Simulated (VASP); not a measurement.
# Mo: spin susceptibility from a Zeeman field

Mo, Im-3m (no. 229), 1 atom in the cell. PBE, Zeeman field on the spins; PAW potentials Mo_sv (PBE set).

BEXT (eV): 0.005.

## Input

INCAR.step1:
```
SYSTEM = Mo
PREC = Accurate
ENCUT = 600
EDIFF = 1E-8
NELM = 200
ALGO = Normal
ISMEAR = -5
SIGMA = 0.1
LREAL = .False.
LASPH = .True.
LMAXMIX = 4
LORBIT = 11
LWAVE = .False.
LCHARG = .True.
GGA = PE
ISPIN = 2
MAGMOM = 1*0
NBANDS = 14
```

INCAR.step2, as INCAR.step1 but for:
```
- LCHARG = .True.
+ LCHARG = .False.
+ BEXT = -0.005
+ ICHARG = 11
```

INCAR.step3, as INCAR.step2 but for:
```
- BEXT = -0.005
+ BEXT = 0.005
```

INCAR.step4, as INCAR.step3 but for:
```
- BEXT = 0.005
- ICHARG = 11
+ BEXT = -0.005
+ ICHARG = 1
```

INCAR.step5, as INCAR.step4 but for:
```
- BEXT = -0.005
+ BEXT = 0.005
```

KPOINTS:
```
Automatic mesh
0
Gamma
  38 38 38
  0 0 0
```

POSCAR:
```
Mo
1.0
   -1.5838089719      1.5838089719      1.5838089719
    1.5838089719     -1.5838089719      1.5838089719
    1.5838089719      1.5838089719     -1.5838089719
Mo
1
Direct
    0.0000000000      0.0000000000      0.0000000000
```

Commands (each step's output is kept before the next begins):
```
cat potpaw_PBE.64/Mo_sv/POTCAR > POTCAR
cp INCAR.step1 INCAR
mpirun -np 4 vasp_std > vasp.out
cp INCAR.step2 INCAR
mpirun -np 4 vasp_std > vasp.out
cp INCAR.step3 INCAR
mpirun -np 4 vasp_std > vasp.out
cp INCAR.step4 INCAR
mpirun -np 4 vasp_std > vasp.out
cp INCAR.step5 INCAR
mpirun -np 4 vasp_std > vasp.out
```

## Result

- Spin response (muB per atom per eV): 0.74
- Stoner enhancement: 1.23
- Spin susceptibility (1e-6 emu per mole of atoms): 24

Spin moment in the field:

| BEXT (eV) | Density fixed (muB) | Density relaxed (muB) |
|---|---|---|
| -0.005 | 0.0030 | 0.0037 |
| 0.005 | -0.0030 | -0.0037 |

BEXT raises the spin-up levels and lowers the spin-down ones by its value.

VASP 6.6.1 took 696 s on 4 cores (Intel Xeon 6975P-C (Granite Rapids)), a shared host.
